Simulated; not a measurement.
**AgBr: the band gap up the ladder of functionals**

An exercise on one series of results from a longer session: the logs are not shown, and one member is left open.

The runs shown are made with an electronic-structure code. PAW datasets, plane waves. (Simulation; spin polarisation is off.)

## The structure to begin with

The cell was relaxed beforehand with r2SCAN.

The symmetry is Fm-3m (No. 225, cubic); a = 5.785 Å in the conventional setting, 24.21 Å³ an atom. Around Ag lie 6 Br at 2.89 Å; around Br lie 6 Ag at 2.89 Å.

Structure file:

```
CELL_PARAMETERS angstrom
0.00000 2.89273 2.89273
2.89273 0.00000 2.89273
2.89273 2.89273 0.00000
ATOMIC_POSITIONS crystal
Ag 0.00000 0.00000 0.00000
Br 0.50000 0.50000 0.50000
```

The first run:

Contents of input.yaml:

```yaml
crystal:
  lattice:
    - [0.0, 2.8927339603, 2.8927339603]
    - [2.8927339603, 0.0, 2.8927339603]
    - [2.8927339603, 2.8927339603, 0.0]
  atoms:
    - { symbol: Ag, position: [0.0, 0.0, 0.0] }
    - { symbol: Br, position: [0.5, 0.5, 0.5] }
kpoints:
  mp_grid: { grid: [8, 8, 8] }
  band_path:
    path:
      - [[0.0, 0.0, 0.0], [0.5, -8.807190883868e-35, 0.5], [0.625, 0.25, 0.625]]
      - [[0.375, 0.375, 0.75], [0.0, 0.0, 0.0], [0.5, 0.5, 0.5], [0.5, 0.25, 0.75], [0.5, -8.807190883868e-35, 0.5]]
    npoints: 10
hamiltonian:
  xc: pbe
scf:
  occupations: { method: fermi_dirac, width: 0.02 }
  n_extra_bands: 4
output:
  forces: true
  stress: true
  eigenvalues: true
```

The run is started by

```sh
> dft run input.yaml --threads 4 --pin off --max-ram 7372MiB --backend cpu --events-out ev --progress --plain --runs-dir out
```

Steps of the session up to this table: Band structure with PBE; r2SCAN at the same geometry; HSE06; PBE+SOC at the same geometry; PBE0 at the same geometry; LDA at the same geometry; DDH-PBE0; HSE06+SOC at the same geometry; Hartree-Fock at the same geometry; Single point with r2SCAN0.

One table of the session follows, with a row left open; its other results are not shown here.

```
       level  gap (eV)
         PBE      0.68
      r2SCAN      1.29
       HSE06      2.03
     PBE+SOC      0.59
        PBE0      2.69
         LDA      0.38
    DDH-PBE0         ?
   HSE06+SOC      1.93
Hartree-Fock      9.52
     r2SCAN0      3.11
```

**Question.** Estimate the row for DDH-PBE0.

**Answer.** gap (eV): 1.99. In the column «gap (eV)» it lies between HSE06+SOC (1.93) and HSE06 (2.03).

Meshes: PBE 8×8×8, r2SCAN 8×8×8, HSE06 6×6×6, PBE+SOC 8×8×8, PBE0 6×6×6, LDA 8×8×8, DDH-PBE0 6×6×6, HSE06+SOC 4×4×4, Hartree-Fock 6×6×6, r2SCAN0 6×6×6

What this shows: The gap runs from 0.38 eV (LDA) to 9.52 eV (Hartree-Fock). Against HSE06, PBE is short by 1.35 eV, at 33 % of it, and r2SCAN 64 %. PBE0 lies 0.66 eV above HSE06, which differs from it by screening the long-range exchange.

Caveats from the session: Warnings in the runs' records: stress exchange threshold loose, stress scf threshold loose.

Time and hardware: 10 timed runs behind this (inputs of 2 atoms) needed 0.31 to 19 s of wall time each (median 11 s), on 4 threads of AMD EPYC 9R45 (Zen 5). Among them: LDA single point, 0.31 s; PBE band structure, 0.37 s; r2SCAN single point, 0.59 s; HSE06 single point, 11 s; PBE0 single point, 11 s; r2SCAN0 single point, 17 s. The times give a sense of scale, and aren't a controlled comparison. The hosts were shared, so the times are rough. The program was a development build.
